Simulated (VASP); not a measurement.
**CuI: equation of state with PBE**

The system is CuI.

```xyz
2
Lattice="3.6526 0.0000 0.0000 0.0000 3.6526 0.0000 0.0000 0.0000 3.6526" Properties=species:S:1:pos:R:3 pbc="T T T"
Cu    1.8263    1.8263    1.8263
I     0.0000    0.0000    0.0000
```

The cell was built by a generator and needn't be a form met in nature.

```json
{
  "Program": "VASP 6.6.1",
  "Task": "equation of state",
  "Functional": "PBE",
  "Potentials or basis": "VASP PAW PBE potentials, release 64 (Cu, I)",
  "Cutoff": "520 eV",
  "k mesh": "7 × 7 × 7",
  "Occupations": "fermi-dirac, width 0.05 eV",
  "Spin": "no spin polarisation"
}
```

- Equilibrium volume: 24.37 Å³/atom
- Bulk modulus: 32 GPa
- Pressure derivative of the bulk modulus: 3.5

Energy against volume, from the lowest point:
| volume (Å³/atom) | energy (meV/atom) |
| --- | --- |
| 22.903 | 9.61 |
| 23.391 | 4.16 |
| 23.878 | 1.02 |
| 24.365 | 0.00 |
| 24.853 | 0.91 |
| 25.340 | 3.60 |
| 25.827 | 7.88 |

All runs of the series together: 100 s on 1 thread of Intel(R) Xeon(R) Platinum 8259CL CPU @ 2.50GHz (Skylake/Cascade Lake), with other jobs on the host.

Caveat: the run has no spin polarisation. Spin-orbit coupling is left out, which matters for the levels of I.
